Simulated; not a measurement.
Computed with DFT PBE, scalar-relativistic, plane waves, PAW. Settings: cutoff 420 eV, Γ-centred meshes spaced at most about 0.3 Å⁻¹, and about 0.25 Å⁻¹ or finer for metals (2π included), Gaussian smearing. Collinear spin in cells that started with moments and kept them past the coarse steps, no spin elsewhere.

Temperature and zero-point effects are left out. All come from trial cells, and lower structures may exist.

Question: Order these relaxed structures of Ti2Hg by energy, lowest first, with the energy over the lowest of them.
A.

```cif
data_structure
_symmetry_space_group_name_H-M 'Fm-3m'
_symmetry_Int_Tables_number 225
_cell_length_a 6.4099
_cell_length_b 6.4099
_cell_length_c 6.4099
_cell_angle_alpha 90.000
_cell_angle_beta 90.000
_cell_angle_gamma 90.000
_cell_volume 263.37
loop_
_atom_site_label
_atom_site_type_symbol
_atom_site_symmetry_multiplicity
_atom_site_Wyckoff_symbol
_atom_site_fract_x
_atom_site_fract_y
_atom_site_fract_z
_atom_site_occupancy
Ti1 Ti 8 c 0.25000 0.75000 0.75000 1
Hg1 Hg 4 a 0.00000 0.00000 0.00000 1
```

B.

```cif
data_structure
_symmetry_space_group_name_H-M 'P4/mmm'
_symmetry_Int_Tables_number 123
_cell_length_a 2.9222
_cell_length_b 2.9222
_cell_length_c 6.8943
_cell_angle_alpha 90.000
_cell_angle_beta 90.000
_cell_angle_gamma 90.000
_cell_volume 58.87
loop_
_atom_site_label
_atom_site_type_symbol
_atom_site_symmetry_multiplicity
_atom_site_Wyckoff_symbol
_atom_site_fract_x
_atom_site_fract_y
_atom_site_fract_z
_atom_site_occupancy
Ti1 Ti 2 h 0.50000 0.50000 0.31058 1
Hg1 Hg 1 a 0.00000 0.00000 0.00000 1
```

C.

```cif
data_structure
_symmetry_space_group_name_H-M 'P-6m2'
_symmetry_Int_Tables_number 187
_cell_length_a 4.5446
_cell_length_b 4.5446
_cell_length_c 4.5116
_cell_angle_alpha 90.000
_cell_angle_beta 90.000
_cell_angle_gamma 120.000
_cell_volume 80.70
loop_
_atom_site_label
_atom_site_type_symbol
_atom_site_symmetry_multiplicity
_atom_site_Wyckoff_symbol
_atom_site_fract_x
_atom_site_fract_y
_atom_site_fract_z
_atom_site_occupancy
Ti1 Ti 1 d 0.33333 0.66667 0.50000 1
Ti2 Ti 1 c 0.33333 0.66667 0.00000 1
Hg1 Hg 1 b 0.00000 0.00000 0.50000 1
```

D.

```cif
data_structure
_symmetry_space_group_name_H-M 'F-43m'
_symmetry_Int_Tables_number 216
_cell_length_a 6.4022
_cell_length_b 6.4022
_cell_length_c 6.4022
_cell_angle_alpha 90.000
_cell_angle_beta 90.000
_cell_angle_gamma 90.000
_cell_volume 262.42
loop_
_atom_site_label
_atom_site_type_symbol
_atom_site_symmetry_multiplicity
_atom_site_Wyckoff_symbol
_atom_site_fract_x
_atom_site_fract_y
_atom_site_fract_z
_atom_site_occupancy
Ti1 Ti 4 c 0.25000 0.25000 0.25000 1
Ti2 Ti 4 b 0.50000 0.00000 0.00000 1
Hg1 Hg 4 a 0.00000 0.00000 0.00000 1
```

Answer: B (0 meV/atom), A (133 meV/atom), D (262 meV/atom), C (881 meV/atom). Forms: B P4/mmm, moments up to 0.9 μB; A fluorite type, Fm-3m, moments up to 0.8 μB; D F-43m, moments up to 1.3 μB; C P-6m2, no spin. Counting all near atoms (those within 1.25 times the shortest distance at each site; a plus sign parts nearer from farther groups; a slash parts the counts of unlike sites): B has Ti 1+8, Hg 12; A has Ti 4+6, Hg 8; D has Ti 8/4+6, Hg 4+6; C has Ti 2/2+3, Hg 3. Even the lowest lies +0.33 eV/atom against the elements.

These runs have no spin–orbit coupling, which can matter for Hg. The magnetic state reached may not be the lowest. Cells relaxed within their symmetry can be saddle points. Some structure types and database cells were kept out of the candidates from the start, so a known form may be missing.

Time and hardware: 4 of the runs behind this (PBE cell relaxation; inputs of 3 atoms) needed 48 s to 2.9 min of wall time each, on one thread of Intel Xeon 6975P-C (Granite Rapids). Launch command: `dft run input.yaml --threads 1 --pin off --max-ram 2560MiB --backend cpu --events-out ev --progress --plain --runs-dir out`. The hosts were shared with other jobs. The program was a development build.
